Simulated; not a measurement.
# ZnSnP: reading a single point

```yaml
crystal:
  lattice:
    - [2.12391, 3.58780, -0.04251]
    - [-2.15098, 3.60343, -0.01036]
    - [-0.06734, -0.06395, 8.80303]
  atoms:
    - { symbol: Sn, position: [0.34438, 0.34132, 0.25873] }
    - { symbol: Sn, position: [0.62177, 0.70649, 0.75095] }
    - { symbol: P, position: [0.01830, 0.98083, 0.99939] }
    - { symbol: P, position: [0.01021, 0.00830, 0.49629] }
    - { symbol: Zn, position: [0.29656, 0.35422, 0.74873] }
    - { symbol: Zn, position: [0.64129, 0.71398, 0.25557] }
```

Level: LDA, spin-orbit coupling; 420 eV; 5×5×2 (shifted by 0, 0.5, 0 steps) mesh; fermi-dirac occupations (width 0.1452 eV); the program, fixed geometry.

The state carries no moments; the state need not be the lowest.

**Question.** Is there a gap?

**Answer.** It is a metal, with about 3.7 states/eV a cell as the mean within 0.25 eV of the Fermi level, mostly P p (70 %) and Sn p (13 %).

**Question.** Is the cell too large or too small?

**Answer.** The pressure is -1.0 GPa (compression positive), so with the atoms held at these fractions the cell would first shrink; the forces are large, so a full relaxation may end otherwise. The principal stresses -13.4, 1.8, 8.7 GPa differ, so its shape would change too.

**Question.** Is it stable against the elements?

**Answer.** 0.76 eV an atom against the elements' usual phases (free molecules for gases, crystals otherwise, with no correction for O₂ or N₂), so at this geometry it isn't bound against them. Relaxing would lower it.

**Question.** Which atom feels the largest force, and which way?

**Answer.** The largest is on Sn1: 1.82 eV/Å, components (-1.81, 0.05, 0.07). It makes 150° with the line to a nearest neighbour, Zn6 at 2.31 Å, pointing away from it.

Origin: a known structure type with other elements, at an estimated volume, so it need not be a known compound. Caveats: the k mesh is coarse if the cell is a metal; atoms or cell far from equilibrium.

Time and hardware: the run behind this (6 atoms in its input) took 72 s of wall time on 2 threads (processor not recorded). The program was a development build.
